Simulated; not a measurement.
Structure: LaY3N4, ordered on the wurtzite lattice (Cm) with 8 atoms a cell (no longer in that coordination), at its r2SCAN minimum. The symmetry is Cm (No. 8, monoclinic); a = 12.380 Å, b = 4.062 Å, c = 7.072 Å, β = 124.7° in the conventional setting, 18.28 Å³ an atom. Around Y lie 4 N at 2.34–2.36 Å; around Y lie 5 N at 2.26–2.55 Å; around N lie 4 Y at 2.33–2.62 Å and 1 La at 2.47 Å; around N lie 4 Y at 2.36–2.41 Å and 1 La at 2.70 Å; around Y lie 5 N at 2.36–2.62 Å; around La lie 5 N at 2.38–2.70 Å; around N lie 2 Y at 2.26–2.37 Å and 2 La at 2.38 Å; around N lie 4 Y at 2.34–2.55 Å and 1 La at 2.52 Å.

```
Y N La
1.0
     6.14618   -2.03096   -0.73398
     6.14618    2.03096   -0.73398
    -3.30648    0.00000    6.25179
Y N La
3 4 1
Direct
  0.01699 0.01699 0.35036
  0.27701 0.27701 0.93899
  0.52977 0.52977 0.86302
  0.78729 0.78729 0.10992
  0.04028 0.04028 0.70489
  0.29667 0.29667 0.64034
  0.52698 0.52698 0.19590
  0.77500 0.77500 0.44657
```

The questions ask for values computed with a PAW code on this geometry. (Calculated; non-magnetic; the phase may be known or hypothetical.)

Given (8×8×4 mesh): With r2SCAN the valence top lies at Γ and the conduction bottom at C₂–Y₂ (0.21 of the way from C₂), 1.61 eV higher; the smallest vertical gap, at C₂–Y₂ (0.21 of the way from C₂), is 1.81 eV.

**Question.** What does PBE give for the gap (8×8×4 mesh)?

**Answer.** PBE gives an indirect gap of 1.30 eV, from Γ to C₂–Y₂ (0.20 of the way from C₂); the least direct gap is 1.55 eV at C₂–Y₂ (0.20 of the way from C₂). The gap differs by -0.31 eV from r2SCAN's.

**Question.** How does the gap change from r2SCAN to PBE+SOC (8×8×4)?

**Answer.** With PBE+SOC the valence top lies at Γ and the conduction bottom at C₂–Y₂ (0.21 of the way from C₂), 1.28 eV higher; the smallest vertical gap, at C₂–Y₂ (0.21 of the way from C₂), is 1.48 eV. Spin-orbit coupling itself accounts for -0.02 eV. The gap differs by -0.33 eV from r2SCAN's.

**Question.** Order these levels by the gap that they give, smallest first.
A. HSE06
B. PBE0
C. r2SCAN
D. PBE

**Answer.** D (1.30 eV), C (1.61 eV), A (2.16 eV), B (2.84 eV).

**Question.** Roughly how does the cost of the PBE0 run (4×4×4) compare with r2SCAN's (8×8×4)?

**Answer.** About 7 times as much (15 core-minutes against 2.2 core-minutes, on 4 threads of Arm Neoverse V1, with other jobs on the host).

Only the levels marked +SOC include spin-orbit coupling.

Where an edge lies off the special points, it is a point of the mesh or the k point where a search put PBE's edge or least direct gap, reused for the other functionals, whose own edges may lie a little apart; PBE's own value is read along its path and can be a few hundredths of an eV high.

The meshes of the hybrids are coarse, so their gaps aren't converged to the digits shown.
